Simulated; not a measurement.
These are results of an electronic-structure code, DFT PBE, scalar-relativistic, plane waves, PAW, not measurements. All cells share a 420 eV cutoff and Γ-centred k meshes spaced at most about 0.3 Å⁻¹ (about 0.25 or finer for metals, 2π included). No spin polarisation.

All energies are static (0 K, no zero-point motion).

Two forms of In2TeH2 were relaxed alike.

1.

```
CELL_PARAMETERS angstrom
4.53457 0.00000 0.00000
-2.26728 3.92705 0.00000
0.00000 0.00000 6.07439
ATOMIC_POSITIONS crystal
In 0.33333 0.66667 0.27346
In 0.66667 0.33333 0.72654
Te 0.00000 0.00000 0.00000
H 0.33333 0.66667 0.58621
H 0.66667 0.33333 0.41379
```

2.

```
CELL_PARAMETERS angstrom
-2.26074 2.26074 4.89430
2.26074 -2.26074 4.89430
2.26074 2.26074 -4.89430
ATOMIC_POSITIONS crystal
In 0.75000 0.25000 0.50000
In 0.25000 0.75000 0.50000
Te 0.00000 0.00000 0.00000
H 0.69096 0.69096 0.00000
H 0.30904 0.30904 0.00000
```

Task: Which would you expect to be lower, and how large is the difference?

Result: Cell 1 is lower, by 174 meV/atom. Cell 1 has space group P-3m1 (No. 164), 21.6 Å³/atom and no gap on its mesh; cell 2 has space group I4/mmm (No. 139), 20.0 Å³/atom and no gap. Even the lower one lies +0.18 eV/atom against the reference forms of the elements (uncorrected), so neither is stable at this level. In cell 1, In has 1 H at 1.90 Å, 3 H at 2.75 Å and 3 Te at 3.10 Å; around Te lie 6 In at 3.10 Å and 6 H at 3.63 Å; H has 1 In at 1.90 Å, 3 In at 2.75 Å, 3 H at 2.82 Å and 3 Te at 3.63 Å. In cell 2, around In lie 4 H at 2.33 Å, 4 In at 3.20 Å and 4 Te at 3.33 Å; around Te lie 2 H at 3.03 Å and 8 In at 3.33 Å; around H lie 4 In at 2.33 Å and 1 Te at 3.03 Å. Both come from invented guesses.

No dispersion correction is applied, so the spacing and binding between layers, chains or molecules are poorly described (P-3m1), and this can change margins and order among such cells. These runs have no spin–orbit coupling, which can matter for Te. With hydrogen, zero-point motion can shift such differences by 10 meV/atom or more. Cells relaxed within their symmetry can be saddle points.
